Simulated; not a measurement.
# ZrO2 with Ge replacing Zr: Gradients around a point defect

Defect: Ge replacing Zr, neutral cell, 24 atoms; a supercell of ZrO2 (fluorite type, Fm-3m) built from an entry of the Crystallography Open Database (COD), with the ions relaxed around the defect (PBE).

```cif
data_Zr7GeO16
_symmetry_space_group_name_H-M 'Fm-3m'
_symmetry_Int_Tables_number 225
_cell_length_a 10.1400
_cell_length_b 10.1400
_cell_length_c 10.1400
_cell_angle_alpha 90.000
_cell_angle_beta 90.000
_cell_angle_gamma 90.000
loop_
_atom_site_label
_atom_site_type_symbol
_atom_site_symmetry_multiplicity
_atom_site_Wyckoff_symbol
_atom_site_fract_x
_atom_site_fract_y
_atom_site_fract_z
Ge Ge 4 a 0.0000 0.0000 0.0000
Zr2 Zr 24 d 0.2500 0.2500 0.0000
Zr8 Zr 4 b 0.5000 0.5000 0.5000
O9 O 32 f 0.1217 0.1217 0.1217
O12 O 32 f 0.6259 0.3741 0.3741
```

One atom of each set is listed; the run and its k-mesh use a cell of 24 atoms with edges of 7.17, 7.17, 7.17 Å.

All values are calculated (DFT, r2SCAN, plane waves and PAW, scalar-relativistic, 500 eV cutoff, Γ-centred 3×3×3 k-points, Fermi–Dirac smearing 0.01 eV), not measured.

C_Q = eQV_zz/h, which is 24.18 MHz for Q = 1 b and V_zz = 10²¹ V/m²; η = (V_xx − V_yy)/V_zz.

Moments used: Q(73Ge) = -196.0 mb; Q(17O) = -25.58 mb; Q(91Zr) = -176.0 mb.

Q: List the sites by distance from the defect with their parameters.

A: The run is not spin-polarised.

```json
{"site": "Ge", "atoms alike": "1", "distance (Å)": "0.00", "to the next image (Å)": "7.17", "V_zz (10²¹ V/m²)": "0.00", "η": "–", "C_Q (MHz)": "0"}
{"site": "O9", "atoms alike": "8", "distance (Å)": "2.14", "to the next image (Å)": "5.56", "V_zz (10²¹ V/m²)": "4.50", "η": "0.00", "C_Q (MHz)": "-2.79"}
{"site": "Zr2", "atoms alike": "6", "distance (Å)": "3.59", "to the next image (Å)": "3.59", "V_zz (10²¹ V/m²)": "-1.51", "η": "0.97", "C_Q (MHz)": "6.42"}
{"site": "O12", "atoms alike": "8", "distance (Å)": "4.20", "to the next image (Å)": "4.20", "V_zz (10²¹ V/m²)": "1.22", "η": "0.00", "C_Q (MHz)": "-0.756"}
{"site": "Zr8", "atoms alike": "1", "distance (Å)": "5.07", "to the next image (Å)": "5.07", "V_zz (10²¹ V/m²)": "0.00", "η": "–", "C_Q (MHz)": "0"}
```

In the pure host every site is cubic and has no gradient, so all of these come from the defect and its images.

The impurity has 8 O at 2.14 Å.

The defect repeats with the cell of 24 atoms, so it feels its images. Zr2, O12 and Zr8 lie about as near to a second image as to the first, so V_zz and η there (zeros too) aren't those beside a lone defect. The relaxation keeps the site symmetry m-3m of the start, so the impurity can't leave its site; a start off the site could end lower. This high-symmetry form of ZrO2 is unstable when cold, to shifts of the oxygen columns, towards the tetragonal form. The symmetry of the cell holds that distortion back, wholly or in part, and it would change the field gradients, the more the larger the distortion. Without spin–orbit coupling (the program notes it for Zr) the gradients can shift by some per cent, and by up to a factor of two, as the program warns. Where η is near 1 the sign of V_zz means little.

Cost: the run behind this (24 atoms in its input) needed 47 s of wall time on one thread of Arm Neoverse V1. Launch command: `dft run input.yaml --threads 1 --pin off --max-ram 2560MiB --backend cpu --events-out ev --progress --plain --runs-dir out`. The machine was shared with other jobs. The program was a development build.
